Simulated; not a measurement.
Level of theory: DFT PBE, scalar-relativistic, plane waves, PAW. All cells share a 420 eV cutoff and Γ-centred k meshes spaced about 0.3 Å⁻¹ or finer (0.25 for metals, 2π included). No spin polarisation.

A search over trial structures of Li2GeN gave this relaxed cell.

```cif
data_structure
_symmetry_space_group_name_H-M 'P2_1/m'
_symmetry_Int_Tables_number 11
_cell_length_a 3.3927
_cell_length_b 5.0672
_cell_length_c 5.8810
_cell_angle_alpha 90.000
_cell_angle_beta 90.957
_cell_angle_gamma 90.000
_cell_volume 101.09
loop_
_atom_site_label
_atom_site_type_symbol
_atom_site_symmetry_multiplicity
_atom_site_Wyckoff_symbol
_atom_site_fract_x
_atom_site_fract_y
_atom_site_fract_z
_atom_site_occupancy
Li1 Li 4 f 0.74616 0.01179 0.36524 1
Ge1 Ge 2 e 0.76441 0.75000 0.94080 1
N1 N 2 e 0.75295 0.75000 0.62977 1
```

**Question.** Is this structure dynamically stable?

**Answer.** As far as tested, yes. The phonons on a 2×1×1 q mesh of the computed 8-atom cell show no imaginary mode. (Phonon run: 10×6×6 k mesh, Gaussian smearing of 0.10 eV.) After random moves of the atoms it relaxes back. The optical modes at Γ run from 89 to 738 cm⁻¹. Li is surrounded by 3 N at 2.04–2.08 Å and 3 Li at 2.32–2.41 Å; Ge has 1 N at 1.83 Å; N has 1 Ge at 1.83 Å and 6 Li at 2.04–2.08 Å.

Phonons of metals hang on the k mesh and the smearing.

Wall time of the runs, where recorded: PBE cell relaxation (8 atoms), 2.5 min on one thread; PBE phonon run, 4.6 min on 3 threads. They ran on AMD EPYC 7R32 (Zen 2). Launch command of the longer: `dft run input.yaml --threads 3 --pin off --max-ram 7680MiB --backend cpu --events-out ev --progress --plain --runs-dir out`. This isn't a like-for-like benchmark. The hosts were shared with other jobs. The program was a development build.
